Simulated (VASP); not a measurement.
PbSe: single point with PBE

**Measured values to compare with.**

A printed reference work, monograph reports, for a bulk crystal of PbSe at 4.2 K: band gap 0.15 eV (direct).

Crystal: PbSe.

```
Pb Se
1.0
     0.00000    3.10804    3.10804
     3.10804    0.00000    3.10804
     3.10804    3.10804    0.00000
Pb Se
1 1
Direct
  0.00000 0.00000 0.00000
  0.50000 0.50000 0.50000
```

| Property | Result |
| --- | --- |
| Program | VASP 6.6.1 |
| Task | single point |
| Functional | PBE |
| Potentials or basis | VASP PAW PBE potentials, release 64 (Pb_d, Se) |
| Cutoff | 500 eV |
| k mesh | 6 × 6 × 6 |
| Occupations | gaussian, width 0.01 eV |
| Spin | no spin polarisation |
| Dipole correction | no |
| Further INCAR settings | ALGO = Normal; EDIFF = 1e-06; NBANDS = 17 |

```yaml
Pressure: 0.0 GPa
Band_gap_on_the_k_mesh: 0.44 eV
```

Levels at points of the mesh, in eV from the valence-band top:
```tsv
k point	band 7	band 8	band 9	band 10	band 11	band 12	band 13	band 14
(0.00, 0.00, 0.00)	-6.34	-1.64	-1.64	-1.64	4.64	4.64	4.64	6.65
(0.50, 0.00, 0.00)	-8.52	-1.26	-1.26	0.00	0.44	1.83	1.83	8.53
(0.50, 0.50, 0.00)	-7.28	-4.57	-2.92	-2.92	3.92	5.47	5.47	5.88
```

Run time: 22 s on 1 thread of Intel Xeon 8259CL, on a shared host, peak memory 0.18 GiB.

Against the measured gap of PbSe, 0.15 eV (direct; 4.2 K; a printed reference work, monograph), the calculated 0.44 eV is off by +0.29 eV. 2 values of this kind are on record (0.15 to 0.28 eV); this one was drawn at random. Spin-orbit coupling on Pb, Se is left out. The value is that of PBE on a finite k mesh, which can miss the band edges, without temperature or zero-point motion.

Caveat: spin-orbit coupling is left out, which moves the levels of the heavy elements.
